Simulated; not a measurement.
input.yaml

```yaml
crystal:
  lattice:
    - [-2.0287155323, 2.0287155323, 2.0287155323]
    - [2.0287155323, -2.0287155323, 2.0287155323]
    - [2.0287155323, 2.0287155323, -2.0287155323]
  atoms:
    - { symbol: Na, position: [0.0, 0.0, 0.0] }
hamiltonian:
  xc: lda
  pseudopotentials:
    kind: paw
    paw:
      Na: "pseudopotentials/Na.paw"
basis:
  ecutwfc: 420
  fft_grid_basis: typed
kpoints:
  mp_grid: { grid: [11, 11, 11], shift: [0, 0, 0] }
magnetization:
  spin_polarized: false
scf:
  occupations: { method: cold, width: 1.0 }
  lower_state_search: "off"
output:
  stress: true
```

Terminal output

```
Warning: the record states the generating functional pbe (its physics header spells it `PBE`), which answers neither for hamiltonian.xc's functional nor for the lda family's — results may be inconsistent (PPs are generated against a specific XC)
band count auto-derived: 10 (N_el = 9.0; filled up to band 5; 9 by the electrons, moments and atoms)
Engine: dft, x86_64-unknown-linux-gnu
Pseudopotentials: kind: paw
Pseudopotential: Na, paw, valence charge 9, recommended cutoff 420 eV (normal) 
Functional definition: SPW92
  exchange = slater_x
  correlation = pw_c
Crystal: 1 atoms, lattice volume = 33.398 Å³
Basis set: ecut = 420 eV, 627 PW (Γ)
Bands: 10, of which v1, the nominal top of the filled ones, is band 5 counted from 1 (4 counted from 0)
Symmetry: 48 space group operations
Space group: Im-3m (ITA 229), of the structure as read, at distance tolerance 3.2e-5 Å
k-points: 56 of 1331
Non-local potential: Na, projectors of the file, l = 0: 3, l = 1: 2, l = 2: 1
PAW form: soft (Blöchl's): semilocal exchange-correlation on the pseudo side does not see the compensation charge
PAW frozen core: Na, regenerated for the run's functional, and the local potential with it (the file was generated under x = pbe(κ = 0.804, μ = 0.2195149727645171), c = pbe(β = 0.06672455060314922))
PAW one-centre angular grid: Na, 110 points (default); XC on 64 Gauss nodes
Initial density: superposition of atomic densities (neutral atoms: chi_scale 0, normalization atom), corrected by the library's trained network
Initial wavefunctions: pseudopotential atomic-orbital guess
Functional: x = slater, c = lda
SCF iter   1: F=—  HF=-1466.621298 eV  |F-HF|=—  |Δ(HF+E_count)|=         —  Δρ=5.61e-3  dr2=4.30e-3  ethr=1.77e-3  ⟨swp⟩=4.9  Hψ=3187  notcnv=0
SCF iter   2: F=—  HF=-1466.617768 eV  |F-HF|=—  |Δ(HF+E_count)|=   3.53e-3  S|Δr|=    0.00e0  Δρ=1.51e-3  dr2=3.66e-4  ethr=4.78e-5  ⟨swp⟩=2.3  Hψ=1262  notcnv=0
SCF iter   3: F=—  HF=-1466.617639 eV  |F-HF|=—  |Δ(HF+E_count)|=   1.29e-4  S|Δr|=    0.00e0  Δρ=2.37e-4  dr2=1.28e-5  ethr=4.07e-6  ⟨swp⟩=2.3  Hψ=801  notcnv=0
SCF iter   4: F=—  HF=-1466.617652 eV  |F-HF|=—  |Δ(HF+E_count)|=   1.31e-5  S|Δr|=    0.00e0  Δρ=4.42e-5  dr2=4.12e-7  ethr=1.42e-7  ⟨swp⟩=1.7  Hψ=649  notcnv=0
SCF iter   5: F=-1466.617653 eV  HF=-1466.617653 eV  |F-HF|=3.49e-9  |Δ(HF+E_count)|=   1.37e-7  S|Δr|=    0.00e0  Δρ=1.43e-5  dr2=4.95e-8  ethr=1.11e-9  ⟨swp⟩=4.0  Hψ=1586  notcnv=0
SCF 1 converged in 5 iterations: F = -1466.617653 eV  dr2 = 4.95e-8
SCF converged after 5 iterations
Stability not checked: this state was not tested for a lower state beside it, because cold or Methfessel-Paxton smearing, or corrected tetrahedra, fill the levels in a way that the test cannot read (fill_not_monotonic; see scf.lower_state_search)
Free energy (F): -1466.617653 eV
Harris-Foulkes:  -1466.617653 eV  (|F-HF|=3.49e-9)
Internal energy: -1466.587780 eV  (E = F + TS)
E sigma→0 (E₀):  -1466.607695 eV
Entropy (-TS):   -0.029873 eV (-29.873 meV/atom)
Fermi energy:    2.034170 eV
--- Per-component energies (eV) ---
  E_band       = -237.407588
  E_kinetic    = 120.255895
  E_local      = -1411.723069  (includes V_loc(G=0)·N_el)
  E_nonlocal   = 116.667759
  E_hartree    = 513.275678
  E_xc         = -37.458990
  E_vxc        = -48.740413  (∫ρ·V_xc dr)
  E_paw        = -244.668973  (= ΣΔE_a)
  E_vpaw       = -40.411816  (= ΣTr[D̂ρ^β])
  E_aug_tail   = -0.000012  (compensation charges beyond the density's cutoff)
  E_ewald      = -523.076957
  E_core_change = 0.140890  (= ΣΔE_core)
  E_smearing   = -0.029873  (= −TS)
  E_closure    = -0.000000  (closes the sum)
  Σ components = -1466.617653   (vs F -1466.617653, Δ=0.00e0)
--- Stress (GPa, compression-positive) ---
        0.009375      -0.000000       0.000000
       -0.000000       0.009375      -0.000000
       -0.000000       0.000000       0.009375
  P = ⅓ Tr σ = 0.0094 GPa (0.094 kbar)
```

Command:

```sh
dft run input.yaml --threads 2 --pin off --max-ram 5120MiB --backend cpu --events-out ev --progress --plain --runs-dir out
```

On 2 threads of AMD EPYC 9R45 (Zen 5) (shared host) this took about 0.22 s of wall time and 0.33 s of CPU time, with 0.33 GiB at the peak.
